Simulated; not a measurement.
Method: DFT PBE, scalar-relativistic, plane waves, PAW. Each cell gets a short relaxation within its symmetry: 420 eV, a coarse mesh through Γ, smearing of 0.2 eV, at most 16 steps to 0.08 eV/Å and 0.8 GPa. No spin polarisation. Energies are free energies per atom, good to about 0.1 eV/atom between metallic cells, end volumes are rough, and groups of ends are read at 0.1 Å.

Two unrelaxed guesses for Ti₃AlB₃:

Cell 1.

Space group P-4m2 (No. 115). a = 3.467 Å, b = 3.467 Å, c = 7.485 Å, α = 90.00°, β = 90.00°, γ = 90.00°
| atom | site | symmetry | x | y | z |
| --- | --- | --- | --- | --- | --- |
| Ti | 2e | 2mm. | 0.0000 | 0.0000 | 0.6937 |
| Ti | 1a | -4m2 | 0.0000 | 0.0000 | 0.0000 |
| Al | 1b | -4m2 | 0.5000 | 0.5000 | 0.0000 |
| B | 1c | -4m2 | 0.5000 | 0.5000 | 0.5000 |
| B | 2g | 2mm. | 0.0000 | 0.5000 | 0.7437 |

Cell 2.

Space group P4mm (No. 99). a = 4.092 Å, b = 4.092 Å, c = 4.848 Å, α = 90.00°, β = 90.00°, γ = 90.00°
```json
{"atom": "Ti", "site": "2c", "symmetry": "2mm.", "x": "0.0000", "y": "0.5000", "z": "0.9230"}
{"atom": "Ti", "site": "1b", "symmetry": "4mm", "x": "0.5000", "y": "0.5000", "z": "0.3856"}
{"atom": "Al", "site": "1a", "symmetry": "4mm", "x": "0.0000", "y": "0.0000", "z": "0.5472"}
{"atom": "B", "site": "1a", "symmetry": "4mm", "x": "0.0000", "y": "0.0000", "z": "0.2677"}
{"atom": "B", "site": "1b", "symmetry": "4mm", "x": "0.5000", "y": "0.5000", "z": "0.7033"}
{"atom": "B", "site": "1a", "symmetry": "4mm", "x": "0.0000", "y": "0.0000", "z": "0.0429"}
```

Question: Compare their energies before and after the relaxation.

Answer: As given, cell 1 is lower by 1.05 eV/atom. Relaxed, cell 2 is lower by 0.31 eV/atom, so the order turns round. Cell 1 goes from P-4m2 at 12.9 Å³/atom to P-4m2 at 14.0 Å³/atom and gains 1.16 eV/atom. Cell 2 goes from P4mm at 11.6 Å³/atom to P4mm at 14.1 Å³/atom and gains 2.53 eV/atom. The closest pair in cell 1 goes from Ti–B at 1.77 Å to Al–B and Ti–B at 2.21 Å. The closest pair in cell 2 goes from B–B at 1.09 Å to B–B at 1.54 Å. At the end: counting B atoms around Al and Ti (those within 1.25 times the shortest such distance or 1.15 times the sum of covalent radii; a plus sign parts nearer from farther groups; a slash parts the counts of unlike sites), cell 1 has Ti 4/2+4, Al 4 and cell 2 has Ti 1/4+2, Al 2. Cell 2 holds B–B pairs (shortest 1.54 Å); in cell 1 the shortest B–B distance is 3.21 Å. The lowest end among all the guesses of this search lies 0.82 eV/atom under the better of the two.

Cost: of two of the runs behind this (PBE cell relaxation; inputs of 7 atoms), the shorter took 30 s of wall time and the longer 42 s, on one thread of Intel Xeon Platinum 8488C (Sapphire Rapids). Launch command: `dft run input.yaml --threads 1 --pin off --max-ram 2560MiB --backend cpu --events-out ev --progress --plain --runs-dir out`. The hosts were shared with other jobs. The program was a development build.
